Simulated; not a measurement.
All numbers below come from DFT PBE, scalar-relativistic, plane waves, PAW. Several structures of MgCd2Te3 were relaxed, and the powder pattern of one of them was computed from 10° to 70° in 2θ (λ = 1.5406 Å; lines under 1 % are left out).

Cu Kα1 powder pattern (kinematic, no thermal factors).
| 2θ (°) | relative intensity |
| --- | --- |
| 15.56 | 3 |
| 22.01 | 4 |
| 23.37 | 100 |
| 23.43 | 32 |
| 27.07 | 7 |
| 32.37 | 4 |
| 38.62 | 50 |
| 38.70 | 51 |
| 39.45 | 2 |
| 41.87 | 2 |
| 45.63 | 16 |
| 45.67 | 31 |
| 45.74 | 16 |
| 47.80 | 1 |
| 51.25 | 1 |
| 55.82 | 17 |
| 61.28 | 13 |
| 61.36 | 6 |
| 61.45 | 7 |
| 63.06 | 1 |
| 65.97 | 1 |
| 69.88 | 8 |
| 69.94 | 17 |

Question: Which structure gives it?
A.

```
Mg Cd Te
1.0
     3.74465    2.16197    7.00834
    -3.74465    2.16197    7.00834
     0.00000   -4.32395    7.00834
Mg Cd Te
2 4 6
Direct
  0.50000 0.50000 0.50000
  0.00000 0.00000 0.00000
  0.16955 0.16955 0.16955
  0.83045 0.83045 0.83045
  0.33045 0.33045 0.33045
  0.66955 0.66955 0.66955
  0.40763 0.75000 0.09237
  0.09237 0.40763 0.75000
  0.75000 0.09237 0.40763
  0.90763 0.59237 0.25000
  0.59237 0.25000 0.90763
  0.25000 0.90763 0.59237
```

B.

```
Mg Cd Te
1.0
     4.31274    0.00000    0.00000
    -2.15637    3.73495    0.00000
     0.00000    0.00000   21.09390
Mg Cd Te
2 4 6
Direct
  0.00000 0.00000 0.16473
  0.00000 0.00000 0.83527
  0.00000 0.00000 0.50000
  0.00000 0.00000 0.00000
  0.00000 0.00000 0.32987
  0.00000 0.00000 0.67013
  0.33333 0.66667 0.08500
  0.33333 0.66667 0.41490
  0.33333 0.66667 0.75526
  0.66667 0.33333 0.24474
  0.66667 0.33333 0.58510
  0.66667 0.33333 0.91500
```

C.

```
Mg Cd Te
1.0
     4.65891    0.00000    0.00000
    -2.32945    4.03473    0.00000
     0.00000    0.00000   11.37883
Mg Cd Te
1 2 3
Direct
  0.33333 0.66667 0.66839
  0.00000 0.00000 0.99772
  0.66667 0.33333 0.33464
  0.00000 0.00000 0.74563
  0.33333 0.66667 0.42041
  0.66667 0.33333 0.08321
```

D.

```
Mg Cd Te
1.0
     3.09796   -6.63311    0.00000
     3.09796    6.63311    0.00000
     0.00000    0.00000    4.58841
Mg Cd Te
1 2 3
Direct
  0.00000 0.00000 0.00000
  0.64478 0.35522 0.50000
  0.35522 0.64478 0.50000
  0.85909 0.14091 0.50000
  0.50000 0.50000 0.00000
  0.14091 0.85909 0.50000
```

Answer: C. Its strongest line, at 2θ = 23.37°, has d = λ/(2 sin θ) = 3.803 Å and is the (1 0 1) reflection of the conventional P3m1 cell with a = 4.659 Å, c = 11.379 Å. The others have their strongest lines at 27.0° (A); 27.0° (B); 33.3° (D).

The cells needn't be stable.
